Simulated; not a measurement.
An ordered 4-atom cell of NaSbSe2 on the rocksalt lattice (R-3m) was relaxed with 3 functionals, cell and atoms free, the symmetry of the start kept (meshes: PBE 8×8×8, r2SCAN 6×6×6, PBEsol 6×6×6). No spin polarisation and no zero-point or thermal motion; the cell was built from a prototype and may be hypothetical.

The PBE result:
```yaml
crystal:
  lattice:
    - [2.07605, 1.19861, 7.09928]
    - [-2.07605, 1.19861, 7.09928]
    - [0.00000, -2.39722, 7.09928]
  atoms:
    - { symbol: Na, position: [0.00000, 0.00000, 0.00000] }
    - { symbol: Sb, position: [0.50000, 0.50000, 0.50000] }
    - { symbol: Se, position: [0.24422, 0.24422, 0.24422] }
    - { symbol: Se, position: [0.75578, 0.75578, 0.75578] }
```

The symmetry is R-3m (No. 166, trigonal); a = 4.152 Å, c = 21.298 Å in the conventional setting, 26.50 Å³ an atom. Around Na lie 6 Se at 3.06 Å; around Sb lie 6 Se at 2.91 Å; around Se lie 3 Sb at 2.91 Å and 3 Na at 3.06 Å.

(1) Order the functionals by the relaxed volume, smallest first.
A. PBE
B. PBEsol
C. r2SCAN

(2) How does the cell change with PBEsol?

(3) How does the cell change with r2SCAN?

(4) Held at the r2SCAN cell, what mean stress does PBE find, and does its sign point to its own minimum?

Answers

(1) B (25.33 Å³/atom), C (25.86 Å³/atom), A (26.50 Å³/atom).

(2) a = 4.091 Å, c = 20.972 Å; the volume differs by -4.4 % from PBE's. Around Na lie 6 Se at 3.01 Å; around Sb lie 6 Se at 2.87 Å; around Se lie 3 Sb at 2.87 Å and 3 Na at 3.01 Å.

(3) a = 4.125 Å, c = 21.061 Å; the volume differs by -2.4 % from PBE's. Na is surrounded by 6 Se at 3.02 Å; Sb is surrounded by 6 Se at 2.90 Å; Se is surrounded by 3 Sb at 2.90 Å and 3 Na at 3.02 Å.

(4) Yes. PBE +1.01 GPa, and its relaxed volume is +2.5 % from r2SCAN's. Compression counts positive, so a positive stress asks for a larger cell.

Wall times with 4 atoms in the input: PBE band structure, 7.4 s; PBEsol relaxation, 13 s; r2SCAN relaxation, 29 s; PBE relaxation, 33 s. They ran on 2 threads (processor not recorded). Each time covers all that its run computed. The program was a development build.
